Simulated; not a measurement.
From the elastic tensor of TiRh3 to moduli and sound speeds

All numbers below come from an electronic-structure code, DFT PBE, scalar-relativistic, plane waves, PAW. Settings: 420 eV plane-wave cutoff, Γ-centred 12×12×12 mesh, Fermi-Dirac smearing of 0.15 eV. No spin polarisation.

Space group Pm-3m (No. 221), cubic, a = 3.851 Å. Around Ti lie 12 Rh at 2.72 Å; around Rh lie 4 Ti at 2.72 Å and 8 Rh at 2.72 Å.

The cell has the Cu3Au (L1_2) type, in a space group that the Crystallography Open Database lists for this formula; it was reached from a generator's guess. In a metal, frequencies and elastic constants depend on the k mesh and the smearing, soft modes and shear constants most.

Relaxed-ion constants (GPa, on the Cartesian axes of the calculation):
C11 = 335.8, C12 = 173.6, C13 = 173.6, C22 = 335.8, C23 = 173.6, C33 = 335.8, C44 = 163.8, C55 = 163.8, C66 = 163.8 GPa; the others vanish.

Density 10.365 g/cm³; 4 atoms in 57.13 Å³.

With S = C⁻¹: B_V = (C11+C22+C33+2(C12+C13+C23))/9, G_V = (C11+C22+C33−C12−C13−C23+3(C44+C55+C66))/15, 1/B_R = S11+S22+S33+2(S12+S13+S23), 15/G_R = 4(S11+S22+S33−S12−S13−S23)+3(S44+S55+S66); Hill is their mean. Then v_l = √((B+4G/3)/ρ), v_t = √(G/ρ), v_m = [(2/v_t³+1/v_l³)/3]^(−1/3) and Θ = (ħ/k_B)·v_m·(6π²n/V)^(1/3) for n atoms in the volume V; E = 9BG/(3B+G), ν = (3B−2G)/(2(3B+G)) and A^U = 5G_V/G_R + B_V/B_R − 6.

* Bulk modulus, Voigt / Reuss / Hill: 227.7 / 227.7 / 227.7 GPa
* Shear modulus, Voigt / Reuss / Hill: 130.7 / 116.3 / 123.5 GPa
* Young's modulus: 314 GPa
* Poisson ratio: 0.270
* Pugh ratio B/G: 1.84 (over 1.75, the rule of thumb for ductile)
* Universal anisotropy index: 0.62
* Longitudinal and transverse sound speeds: 6153 and 3452 m/s
* Debye temperature from the mean sound speed: 471 K

The PBE elastic-constant run behind this (4 atoms in its input) took 4.1 min on one thread of Intel Xeon at 2.5 GHz (Skylake/Cascade Lake), with a peak memory of 0.81 GiB. Launch command: `dft run input.yaml --threads 1 --pin off --max-ram 2560MiB --backend cpu --events-out ev --progress --plain --runs-dir out`. The host was shared, so the time is rough. The program was a development build.
